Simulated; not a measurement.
**NiF2, rutile type: two electronic states of one cell**

An SCF can end in more than one state. Here NiF2, rutile type, a structure type of another compound, with these elements put in, is run from each state found earlier: which lies lowest, and what else changes?

Computed, not measured: unnamed code, DFT, r2SCAN, plane waves, PAW.

### 1 The structure

It takes space group P4_2/mnm (No. 136, tetragonal). Conventional cell: a = 4.657 Å, b = 4.657 Å, c = 3.062 Å, α = 90.00°, β = 90.00°, γ = 90.00°. Ni (site symmetry mmm) is surrounded by 6 F at 2.00 Å. Around F (site symmetry m2m) lie 3 Ni at 2.00 Å.

Symmetry-reduced, conventional setting; the input below types the cell that was run:

```cif
data_structure
_symmetry_space_group_name_H-M 'P4_2/mnm'
_symmetry_Int_Tables_number 136
_cell_length_a 4.6574
_cell_length_b 4.6574
_cell_length_c 3.0615
_cell_angle_alpha 90.000
_cell_angle_beta 90.000
_cell_angle_gamma 90.000
_cell_volume 66.41
loop_
_atom_site_label
_atom_site_type_symbol
_atom_site_symmetry_multiplicity
_atom_site_Wyckoff_symbol
_atom_site_fract_x
_atom_site_fract_y
_atom_site_fract_z
_atom_site_occupancy
Ni1 Ni 2 a 0.00000 0.00000 0.00000 1
F1 F 4 f 0.30400 0.30400 0.00000 1
```

The states: A, Ni1 up, Ni2 down (collinear spin); B, Ni1 up, Ni2 up (collinear spin). Each run reads its own saved solution as saved_state.

### 2 Run from state A

Input file input.yaml:

```yaml
crystal:
  lattice:
    - [4.65737163, 0.0, 0.0]
    - [0.0, 4.65737163, 0.0]
    - [0.0, 0.0, 3.06153105]
  atoms:
    - { symbol: Ni, position: [0.0, 0.0, 0.0], spin: 2.0 }
    - { symbol: Ni, position: [0.5, 0.5, 0.5], spin: -2.0 }
    - { symbol: F, position: [0.304, 0.304, 0.0] }
    - { symbol: F, position: [0.696, 0.696, 0.0] }
    - { symbol: F, position: [0.804, 0.196, 0.5] }
    - { symbol: F, position: [0.196, 0.804, 0.5] }
kpoints:
  mp_grid: { grid: [5, 5, 8], shift: [0, 0, 0] }
  band_path:
    path:
      - [0.0, 0.0, 0.0]
      - [0.0, 0.5, 0.0]
      - [0.5, 0.5, 0.0]
      - [0.0, 0.0, 0.0]
      - [0.0, 0.0, 0.5]
      - [0.0, 0.5, 0.5]
      - [0.5, 0.5, 0.5]
      - [0.0, 0.0, 0.5]
      - [0.0, 0.5, 0.0]
      - [0.0, 0.5, 0.5]
      - [0.5, 0.5, 0.0]
    npoints: 6
magnetization:
  spin_polarized: true
scf:
  occupations: { method: fermi_dirac, width: 0.0156 }
  lower_state_search: "off"
  max_iter: 200
hamiltonian:
  pseudopotentials: { kind: paw }
  xc: r2scan
basis:
  ecutwfc: 500
  fft_grid_basis: typed
output:
  forces: true
  stress: true
  eigenvalues: true
  bader: true
  populations: true
  elf: true
  write_potential: true
  volumetric_format: npy
  dos:
    e_range: [-12, 8]
    de: 0.05
    projected: { site_lists: { F: [F], Ni: [Ni] } }
checkpoint:
  read: saved_state
```

What it wrote, cut to the lines that bear on the results:

```text
Warning: RAYON_NUM_THREADS=1 ignored (pool sized by the plan → 1); use --threads N
[...]
Pseudopotentials: kind: paw
Pseudopotential: Ni, paw, valence charge 18, recommended cutoff 500 eV (meta_gga), Ni.paw
Pseudopotential: F, paw, valence charge 7, recommended cutoff 500 eV (meta_gga), F.paw
Functional definition: r2SCAN
[...]
Crystal: 6 atoms, lattice volume = 66.408 Å³
Basis set: ecut = 500 eV, 1683 PW (Γ), exchange–correlation on 144×144×96 points (64 copies of the dense FFT grid, shifted against one another)
Bands: 41, of which v1, the nominal top of the filled ones, is band 32 counted from 1 (31 counted from 0)
Symmetry: 8 space group operations
Space group: Cmmm (ITA 65), of the structure as read, at distance tolerance 4.0e-5 Å
Magnetic group: BNS 136.498 (UNI 1158), of the structure as read, at distance tolerance 4.0e-5 Å
k-points: 45 of 200
[...]
Starting moments: Σ|m| = 4 μB on 2 of 6 sites; this step starts from the density that it was given
[...]
SCF iter   1: F=-14931.453037 eV  HF=-14929.244683 eV  |F-HF|=2.21e0  |Δ(HF+E_count)|=         —  Δρ=2.99e-2 (↑2.98e-2 ↓2.99e-2)  dr2=6.72e-2  dr2_τ=2.91e-2  dr2_m=2.69e-1  M=0.000 μB ∫|m|=3.831 μB  β_m=0.30  ethr=1.04e-4  ⟨swp⟩=2.1  Hψ=19733  notcnv=0
[...]
spin=Collinear: Resta preconditioning applied to the charge; magnetization (m = ρ↑ − ρ↓) channel mixes plain (no charge-response kernel on spin).
[...]
Free energy (F): -14931.537070 eV
[...]
E sigma→0 (E₀):  -14931.537070 eV
Fermi energy:    7.841401 eV
[...]
--- Forces (eV/Å), atoms counted from 1 ---
  atom   1  Ni    -0.00000000    -0.00000000    -0.00000000
  atom   2  Ni    -0.00000000    -0.00000000    -0.00000000
  atom   3  F     -0.06188418    -0.06188418     0.00000000
  atom   4  F      0.06188418     0.06188418    -0.00000000
  atom   5  F     -0.06188016     0.06188016     0.00000000
  atom   6  F      0.06188016    -0.06188016    -0.00000000
[...]
--- Stress (GPa, compression-positive) ---
       -0.466863      -0.000101       0.000000
       -0.000101      -0.466863       0.000000
        0.000000       0.000000       0.043661
  P = ⅓ Tr σ = -0.2967 GPa (-2.967 kbar)
--- Band table (eV; the first three rows and the last of 90) ---
[...]
--- Löwdin populations: 6 sites ---
  site symbol       q [e]    m [muB]
     0     Ni     16.6221     1.7177
     1     Ni     16.6221    -1.7177
     2      F      7.6441    -0.0438
     3      F      7.6441    -0.0438
     4      F      7.6441     0.0438
     5      F      7.6441     0.0438
  spilling = 0.002802 (of n_electrons = 64.000000)
--- Bader charges: 6 sites ---
  site symbol  charge [e]  shift [e]    m [muB]
     0     Ni      1.4814     0.0065     1.7488
     1     Ni      1.4814     0.0065    -1.7488
     2      F     -0.7407     0.0033    -0.0369
     3      F     -0.7407     0.0033    -0.0369
     4      F     -0.7407     0.0033     0.0369
     5      F     -0.7407     0.0033     0.0369
  estimated error of the sums over rays = 2.1e-4 e
```

It took 52 s on 1 thread of an x86-64 CPU, shared host; peak memory 0.69 GiB.

### 3 State A: levels and charges

Counts of states in windows (eV from the Fermi level; tetrahedra), total and projected:

```csv
from,to,total,up,down,F p,Ni d
-9.0,-8.0,1.79,0.89,0.89,1.43,0.18
-8.0,-7.0,5.67,2.83,2.83,4.39,1.06
-7.0,-6.0,7.72,3.86,3.86,6.59,0.98
-6.0,-5.0,5.93,2.96,2.96,5.30,0.57
-5.0,-4.0,2.89,1.45,1.45,2.76,0.12
-4.0,-3.0,0.96,0.48,0.48,0.11,0.83
-3.0,-2.0,9.05,4.52,4.52,1.56,7.39
-2.0,-1.0,6.00,3.00,3.00,0.69,5.28
-1.0,0.0,0.00,0.00,0.00,0.00,0.00
0.0,1.0,0.00,0.00,0.00,0.00,0.00
1.0,2.0,2.67,1.33,1.33,0.27,2.31
2.0,3.0,1.34,0.67,0.67,0.19,1.13
3.0,4.0,0.12,0.06,0.06,0.01,0.00
4.0,5.0,0.32,0.16,0.16,0.03,0.00
```

On the mesh the valence top lies at -1.53 eV and the conduction bottom at 1.54 eV on this scale.

By element, from the tables in the log (a charge is positive for electrons lost): Löwdin charges also hold the electrons that the projection spills.

```csv
element,atoms,Bader charge (e),Bader volume (Å³),Löwdin charge (e),"Bader moment, size (μB)"
Ni,2,+1.48,8.8,+1.38,1.75
F,4,-0.74,12.2,-0.64,0.04
```

The Löwdin projection spills 0.3 % of the electrons and depends on the orbitals chosen; where it disagrees with Bader's partition, neither is an observable.

The main site moments: Ni1 up, Ni2 down.

### 4 State B: the run

input.yaml, as its differences from that of step 2:

```diff
@@ -7,3 +7,3 @@
     - { symbol: Ni, position: [0.0, 0.0, 0.0], spin: 2.0 }
-    - { symbol: Ni, position: [0.5, 0.5, 0.5], spin: -2.0 }
+    - { symbol: Ni, position: [0.5, 0.5, 0.5], spin: 2.0 }
     - { symbol: F, position: [0.304, 0.304, 0.0] }
@@ -14,16 +14,2 @@
   mp_grid: { grid: [5, 5, 8], shift: [0, 0, 0] }
-  band_path:
-    path:
-      - [0.0, 0.0, 0.0]
-      - [0.0, 0.5, 0.0]
-      - [0.5, 0.5, 0.0]
-      - [0.0, 0.0, 0.0]
-      - [0.0, 0.0, 0.5]
-      - [0.0, 0.5, 0.5]
-      - [0.5, 0.5, 0.5]
-      - [0.0, 0.0, 0.5]
-      - [0.0, 0.5, 0.0]
-      - [0.0, 0.5, 0.5]
-      - [0.5, 0.5, 0.0]
-    npoints: 6
 magnetization:
```

What it wrote, cut to the lines that bear on the results:

```text
Warning: RAYON_NUM_THREADS=1 ignored (pool sized by the plan → 1); use --threads N
[...]
Pseudopotentials: kind: paw
Pseudopotential: Ni, paw, valence charge 18, recommended cutoff 500 eV (meta_gga), Ni.paw
Pseudopotential: F, paw, valence charge 7, recommended cutoff 500 eV (meta_gga), F.paw
Functional definition: r2SCAN
[...]
Crystal: 6 atoms, lattice volume = 66.408 Å³
Basis set: ecut = 500 eV, 1683 PW (Γ), exchange–correlation on 144×144×96 points (64 copies of the dense FFT grid, shifted against one another)
Bands: 41, of which v1, the nominal top of the filled ones, is band 32 counted from 1 (31 counted from 0)
Symmetry: 16 space group operations
Space group: P42/mnm (ITA 136), of the structure as read, at distance tolerance 4.0e-5 Å
Magnetic group: BNS 136.495 (UNI 1155), of the structure as read, at distance tolerance 4.0e-5 Å
k-points: 30 of 200
[...]
  atom   6  F      0.03975964    -0.03975964     0.00000000
[...]
--- Stress (GPa, compression-positive) ---
       -0.279943       0.000000       0.000000
        0.000000      -0.279943       0.000000
        0.000000       0.000000       0.926289
  P = ⅓ Tr σ = 0.1221 GPa (1.221 kbar)
--- Band table (eV; the first three rows and the last of 60) ---
[...]
--- Löwdin populations: 6 sites ---
  site symbol       q [e]    m [muB]
     0     Ni     16.6136     1.7456
     1     Ni     16.6136     1.7456
     2      F      7.6479     0.1259
     3      F      7.6479     0.1259
     4      F      7.6479     0.1259
     5      F      7.6479     0.1259
  spilling = 0.002828 (of n_electrons = 64.000000)
--- Bader charges: 6 sites ---
  site symbol  charge [e]  shift [e]    m [muB]
     0     Ni      1.4876     0.0066     1.7843
     1     Ni      1.4877     0.0066     1.7843
     2      F     -0.7438     0.0033     0.1079
     3      F     -0.7438     0.0033     0.1079
     4      F     -0.7438     0.0033     0.1079
     5      F     -0.7438     0.0033     0.1079
  estimated error of the sums over rays = 2.1e-4 e
```

Wall time 44 s (1 thread of an x86-64 CPU, shared host); peak memory 0.62 GiB.

### 5 State B: levels and charges

States per cell by energy window, from dos.tsv and pdos.tsv (tetrahedra; eV from the Fermi level):

```csv
from,to,total,up,down,F p,Ni d
-9.0,-8.0,1.53,1.31,0.22,1.19,0.19
-8.0,-7.0,5.70,3.36,2.34,4.40,1.05
-7.0,-6.0,6.78,3.38,3.40,5.82,0.80
-6.0,-5.0,6.61,2.74,3.87,5.86,0.68
-5.0,-4.0,3.38,1.22,2.17,3.21,0.15
-4.0,-3.0,2.85,2.85,0.00,0.30,2.51
-3.0,-2.0,7.03,6.27,0.76,1.29,5.69
-2.0,-1.0,6.12,0.87,5.23,0.79,5.31
-1.0,0.0,0.00,0.00,0.00,0.00,0.00
0.0,1.0,0.00,0.00,0.00,0.00,0.00
1.0,2.0,1.96,0.00,1.96,0.12,1.77
2.0,3.0,2.04,0.00,2.04,0.31,1.70
3.0,4.0,0.10,0.07,0.04,0.01,0.00
4.0,5.0,0.30,0.18,0.12,0.03,0.00
```

On the mesh the valence top lies at -1.25 eV and the conduction bottom at 1.25 eV on this scale.

Gathered by element (positive charge: electrons given up): Löwdin charges also hold the electrons that the projection spills.

```csv
element,atoms,Bader charge (e),Bader volume (Å³),Löwdin charge (e),"Bader moment, size (μB)"
Ni,2,+1.49,8.8,+1.39,1.78
F,4,-0.74,12.2,-0.65,0.11
```

Löwdin charges rest on a small set of atomic orbitals that misses 0.3 % of the electrons, so they need not add up to the cell's charge and can differ from Bader's even in sign.

The main site moments: Ni1 up, Ni2 up.

### 6 Comparison

```csv
state,free energy (meV/atom),largest site moment (μB),size of the net moment (μB/cell),gap (eV),pressure (GPa),largest force (eV/Å),SCF cycles
A,0.0,1.71,0.00,3.02,-0.3,0.09,11
B,10.7,1.74,4.00,2.49,0.1,0.06,12
```

**Reading.** State A wins by 10.7 meV per atom over B. Gaps that take in a band path and gaps read on the mesh alone aren't sampled alike. Every run converged, so convergence alone does not show that a state is the lowest.

Limits of this run: gaps of Fe, Co and Ni magnets can come out low on these datasets.
